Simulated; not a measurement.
input.yaml

```yaml
crystal:
  lattice:
    - [0.0, 2.1410747292, 2.1410747292]
    - [2.1410747292, 0.0, 2.1410747292]
    - [2.1410747292, 2.1410747292, 0.0]
  atoms:
    - { symbol: As, position: [0.0, 0.0, 0.0] }
hamiltonian:
  xc: revpbe
  pseudopotentials:
    kind: paw
    paw:
      As: "pseudopotentials/As.paw"
basis:
  ecutwfc: 420
  fft_grid_basis: typed
kpoints:
  mp_grid: { grid: [21, 21, 21], shift: [0, 0, 0] }
magnetization:
  spin_polarized: false
scf:
  occupations: { method: fermi_dirac, width: 0.1 }
output:
  write_density: true
  write_potential: true
  elf: true
  volumetric_format: npy
```

Output

```
Engine: dft, aarch64-unknown-linux-gnu
Pseudopotentials: kind: paw
Pseudopotential: As, paw, valence charge 15, recommended cutoff 420 eV (normal) 
Functional definition: revPBE
  parameter kappa = 1.245
  parameter beta = 0.06672455060314922
  exchange = pbe_x(kappa = kappa, mu = beta*pi^2/3)
  correlation = pbe_c(beta = beta)
Crystal: 1 atoms, lattice volume = 19.630 Å³
Basis set: ecut = 420 eV, 387 PW (Γ)
Bands: 12, of which v1, the nominal top of the filled ones, is band 8 counted from 1 (7 counted from 0)
Symmetry: 48 space group operations
Space group: Fm-3m (ITA 225), of the structure as read, at distance tolerance 2.7e-5 Å
k-points: 286 of 9261
Non-local potential: As, projectors of the file, l = 0: 2, l = 1: 2, l = 2: 3, l = 3: 1
PAW form: soft (Blöchl's): semilocal exchange-correlation on the pseudo side does not see the compensation charge
PAW frozen core: As, regenerated for the run's functional, and the local potential with it (the file was generated under x = pbe(κ = 0.804, μ = 0.2195149727645171), c = pbe(β = 0.06672455060314922))
PAW one-centre angular grid: As, 590 points (default); XC on 64 Gauss nodes
Initial density: superposition of atomic densities (neutral atoms: chi_scale 0, normalization atom), corrected by the library's trained network
Initial wavefunctions: pseudopotential atomic-orbital guess
Functional: x = revpbe(κ = 1.245, μ = 0.2195149727645171), c = pbe(β = 0.06672455060314922)
SCF iter   1: F=—  HF=-4859.740040 eV  |F-HF|=—  |Δ(HF+E_count)|=         —  Δρ=1.40e-3  dr2=1.61e-4  ethr=1.77e-3  ⟨swp⟩=5.0  Hψ=20351  notcnv=0
SCF iter   2: F=—  HF=-4859.740022 eV  |F-HF|=—  |Δ(HF+E_count)|=   1.85e-5  Δρ=1.00e-3  dr2=1.38e-4  ethr=1.08e-6  ⟨swp⟩=2.1  Hψ=7668  notcnv=0
SCF iter   3: F=—  HF=-4859.740067 eV  |F-HF|=—  |Δ(HF+E_count)|=   4.49e-5  Δρ=3.64e-4  dr2=1.41e-5  ethr=9.20e-7  ⟨swp⟩=2.0  Hψ=3858  notcnv=0
SCF iter   4: F=—  HF=-4859.740082 eV  |F-HF|=—  |Δ(HF+E_count)|=   1.48e-5  Δρ=4.15e-5  dr2=1.89e-7  ethr=9.42e-8  ⟨swp⟩=2.1  Hψ=4233  notcnv=0
iter 5 did not close the SCF: its close was put off for the readings that it lacked (scf_convergence_deferred on its scf_iter line)
SCF iter   5: F=-4859.740082 eV  HF=-4859.740082 eV  |F-HF|=1.88e-8  |Δ(HF+E_count)|=   9.74e-8  Δρ=1.62e-5  dr2=4.43e-8  ethr=1.26e-9  ⟨swp⟩=2.7  Hψ=5269  notcnv=0
SCF iter   6: F=-4859.740082 eV  HF=-4859.740082 eV  |F-HF|=1.89e-9  |Δ(HF+E_count)|=   1.24e-8  Δρ=4.76e-6  dr2=3.82e-9  ethr=2.95e-10  ⟨swp⟩=1.4  Hψ=8778  notcnv=0
SCF 1 converged in 6 iterations: F = -4859.740082 eV  dr2 = 3.82e-9
SCF converged after 6 iterations
Free energy (F): -4859.740082 eV
Harris-Foulkes:  -4859.740082 eV  (|F-HF|=1.89e-9)
Internal energy: -4859.721426 eV  (E = F + TS)
E sigma→0 (E₀):  -4859.730754 eV
Entropy (-TS):   -0.018656 eV (-18.656 meV/atom)
Fermi energy:    12.119501 eV
--- Per-component energies (eV) ---
  E_band       = -211.753106
  E_kinetic    = 101.244974
  E_local      = -1477.258210  (includes V_loc(G=0)·N_el)
  E_nonlocal   = -672.192249
  E_hartree    = 839.888427
  E_xc         = -78.980704
  E_vxc        = -78.763096  (∫ρ·V_xc dr)
  E_paw        = -1837.777434  (= ΣΔE_a)
  E_vpaw       = 235.436482  (= ΣTr[D̂ρ^β])
  E_aug_tail   = 0.000007  (compensation charges beyond the density's cutoff)
  E_ewald      = -1734.477923
  E_core_change = -0.168315  (= ΣΔE_core)
  E_smearing   = -0.018656  (= −TS)
  E_closure    = 0.000000  (closes the sum)
  Σ components = -4859.740082   (vs F -4859.740082, Δ=0.00e0)
--- Band table (eV; the first three rows and the last of 286) ---
  k-point 0: bands = ["-24.1808", "-24.1808", "-24.1808", "-24.1655", "-24.1655", "-2.7824", "17.6400", "17.6400", "17.6400", "24.5087", "24.5087", "24.5087"]
  k-point 1: bands = ["-24.1807", "-24.1804", "-24.1804", "-24.1655", "-24.1655", "-2.7305", "17.1928", "17.5813", "17.5813", "24.1904", "24.6258", "24.6258"]
  k-point 2: bands = ["-24.1804", "-24.1793", "-24.1793", "-24.1654", "-24.1654", "-2.5752", "16.0701", "17.4205", "17.4205", "23.6354", "24.9372", "24.9372"]
  k-point 285: bands = ["-24.1755", "-24.1724", "-24.1682", "-24.1579", "-24.1437", "3.4610", "8.3677", "8.7872", "10.5794", "22.7401", "25.0671", "26.0023"]
```

The run behind this took 2.4 s of wall time on 2 threads (processor not recorded). The program was a development build.
